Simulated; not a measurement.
PrBi in the CsCl-type structure

Method: PBE+U (U_eff = 6 eV on Pr 4f), scalar-relativistic; collinear spin; PAW, 420 eV, Γ-centred 8×8×8 mesh, 0.05 eV Gaussian smearing; PAW files: the program's generated set soft_2.

```cif
data_structure
_symmetry_space_group_name_H-M 'P 1'
_symmetry_Int_Tables_number 1
_cell_length_a 4.0086
_cell_length_b 4.0086
_cell_length_c 4.0086
_cell_angle_alpha 90.000
_cell_angle_beta 90.000
_cell_angle_gamma 90.000
_cell_volume 64.41
loop_
_atom_site_label
_atom_site_type_symbol
_atom_site_fract_x
_atom_site_fract_y
_atom_site_fract_z
_atom_site_occupancy
Pr1 Pr 0.00000 0.00000 0.00000 1
Bi1 Bi 0.50000 0.50000 0.50000 1
```

This is a trial structure: such lanthanide and actinide compounds mostly take the rock-salt structure.

Magnetic state: ferromagnetic, site spin moments Pr 2.23 μB.

Which orbitals carry the states at the Fermi level, and how many states are there?

Within 0.1 eV of it: Pr 5d 65 %, Bi 6p 30 % (shares among the projected shells). The density of states at the Fermi level is about 1.7 states/eV per cell, averaged over 0.3 eV.

Density of states (tetrahedra, averaged over 0.5 eV; states/eV per cell of 2 atoms; energy in eV from the Fermi level; projections on Löwdin-orthogonalised atomic orbitals, summed over sites):

```csv
E,total,Pr 4f down,Pr 4f up,Bi 6p,Pr 5d up,Pr 5d down
-5.10,2.5,0.0,2.4,0.0,0.0,0.0
-4.60,1.5,0.0,1.5,0.0,0.0,0.0
-4.10,0.2,0.0,0.0,0.1,0.0,0.0
-3.60,0.6,0.0,0.0,0.3,0.1,0.1
-3.10,2.0,0.0,0.0,1.2,0.4,0.3
-2.60,1.8,0.0,0.0,1.1,0.2,0.3
-2.10,1.5,0.0,0.0,0.9,0.2,0.2
-1.60,1.4,0.0,0.0,0.8,0.3,0.2
-1.10,1.3,0.0,0.0,0.7,0.3,0.2
-0.60,1.7,0.0,0.0,0.9,0.4,0.3
-0.10,2.1,0.0,0.0,0.8,0.9,0.3
0.40,1.5,0.0,0.0,0.3,0.7,0.5
0.90,1.4,0.0,0.1,0.1,0.2,0.9
1.40,5.5,0.0,4.2,0.1,0.7,0.3
1.90,6.7,0.1,4.0,0.1,1.2,0.9
2.40,11.3,7.0,1.4,0.2,1.0,1.2
2.90,4.7,2.8,0.0,0.2,0.5,0.9
3.40,4.8,3.4,0.0,0.3,0.5,0.5
3.90,2.0,0.4,0.0,0.4,0.7,0.3
4.40,2.0,0.1,0.0,0.6,0.5,0.6
4.90,1.9,0.0,0.0,0.7,0.3,0.7
```

Formal charges Pr³⁺, Bi³⁻ leave Pr³⁺ with an open 4f² shell. The run still finds no gap: within 0.1 eV of the Fermi level the projected states are 65 % Pr 5d, 30 % Bi 6p. Apart from the f shell, rare-earth antimonides and bismuthides of this kind are mostly semimetals, since the Pr 5d band overlaps the anion's p band.

Hund's first rule gives Pr³⁺ with 2 f electrons 2 unpaired spins, a spin moment of 2 μB; the run has 2.23 μB on Pr (atomic spheres) and 2.08 f electrons on orthogonalised orbitals. The moment is close to the ion's, so in this run the shell is localised and nearly fully polarised. Without spin–orbit coupling the orbital moment, which opposes the spin in such a shell (free ion: L = 5 beside 2S = 2), is missing, so this isn't the moment that neutrons would see.

With a Hubbard U or exact exchange the result depends on the state in which the open shell ends, and a lower one can't be excluded. For elements this heavy, spin–orbit coupling would shift levels and gaps; it isn't included here. The order of the orbitals lowers the symmetry, along an axis that is one of several equivalent ones. Site moments are of spin, integrated over atomic spheres. In Pr and Tm monopnictides the crystal field often leaves a singlet without magnetic order, which this picture can't give.

The open shells may stand above their lowest state, and forces and pressures are less sure for it.

Timing: the run behind this (2 atoms in its input, 2 SCF iterations) needed 74 s (wall time) on 2 threads of Arm Neoverse V2, with a peak memory of 1.6 GiB. Launch command: `dft run input.yaml --threads 2 --pin off --max-ram 2662MiB --backend cpu --events-out ev --progress --plain --runs-dir out`. The host was shared, so the time is rough. The program was a development build.
